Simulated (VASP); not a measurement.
Runs of VASP 6.6.1 on LaS. It takes space group Pm-3m (No. 221, cubic). Conventional cell: a = 3.525 Å, b = 3.525 Å, c = 3.525 Å, α = 90.00°, β = 90.00°, γ = 90.00°. Around La (site symmetry m-3m) lie 8 S at 3.05 Å. S (site symmetry m-3m) is surrounded by 8 La at 3.05 Å. The cell was built by a generator and needn't be a form met in nature.

| cell | k mesh | gap on the mesh (eV) | pressure (GPa) |
| --- | --- | --- | --- |
| Pm-3m, 21.9 Å³/atom | 12 × 12 × 12 | none | -0.5 |
| Pm-3m, 22.07 Å³/atom | 12 × 12 × 12 | none | -1.2 |
| Pm-3m, 17.42 Å³/atom | 14 × 14 × 14 | none | 31.6 |
| Pm-3m, 19.17 Å³/atom | 14 × 14 × 14 | none | (a) |

Alike in all rows: task single point; level PBEsol; potentials or basis VASP PAW PBE potentials, release 64 (La, S); no spin polarisation; cutoff (eV) 520; smearing gaussian 0.05 eV.

Estimate the missing entries.

(a) 14.9.

Caveats: the PAW data sets were made with another functional, which shifts forces and pressure a little; the pressure on the cell as given is tens of GPa (some runs).

A k mesh can miss the band edges, and the runs leave out spin-orbit coupling on La.

A gap of «none» marks a metal or a gap under the smearing width.

Time and hardware: 4 timed runs behind this (PBEsol single point; inputs of 2 atoms) took 52 to 98 s of wall time each, on one MPI rank of Intel Xeon Platinum 8259CL (Skylake/Cascade Lake). Launch command: `mpirun -np 1 vasp_std > vasp.out`. The hosts were shared, so the times are rough.
